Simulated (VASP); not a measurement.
LiGeN:

```xyz
3
Lattice="1.5039 0.8683 4.8224 -1.5039 0.8683 4.8224 0.0000 -1.7365 4.8224" Properties=species:S:1:pos:R:3 pbc="T T T"
Li    0.0000    0.0000   14.4221
Ge    0.0000    0.0000    7.0794
N     0.0000    0.0000   10.8939
```

The cell was built by a generator and needn't be a form met in nature.

Base run:

* Program: VASP 6.6.1
* Functional: HSE06
* Potentials or basis: VASP PAW PBE potentials, release 64 (Li_sv, Ge_d, N)
* Cutoff: 520 eV
* k mesh: 8 × 8 × 8
* Occupations: gaussian, width 0.02 eV
* Spin: no spin polarisation

Its results: band gap on the k mesh 2.36 eV, indirect (least direct gap 3.29 eV); largest force 0.679 eV/Å.

Problem. The run is repeated on the same cell with these changes: functional from HSE06 to PBE; further incar settings from ALGO = Normal; EDIFF = 1e-05; NBANDS = 18 to ALGO = Normal; EDIFF = 1e-07; NBANDS = 18. What comes out?

Solution. Band gap on the k mesh 1.61 eV, indirect (least direct gap 2.47 eV); largest force 0.005 eV/Å.

Caveats: the PAW data sets were made with another functional, which shifts forces and pressure a little (some runs).

A k mesh can miss the band edges.

Wall times with 3 atoms in the input: PBE single point, 12 s; HSE06 single point, 45 min. They ran on 8 MPI ranks of AMD EPYC 9R45 (Zen 5). Launch command: `mpirun -np 8 vasp_std > vasp.out`. This isn't a like-for-like benchmark. The hosts were shared, so the times are rough.
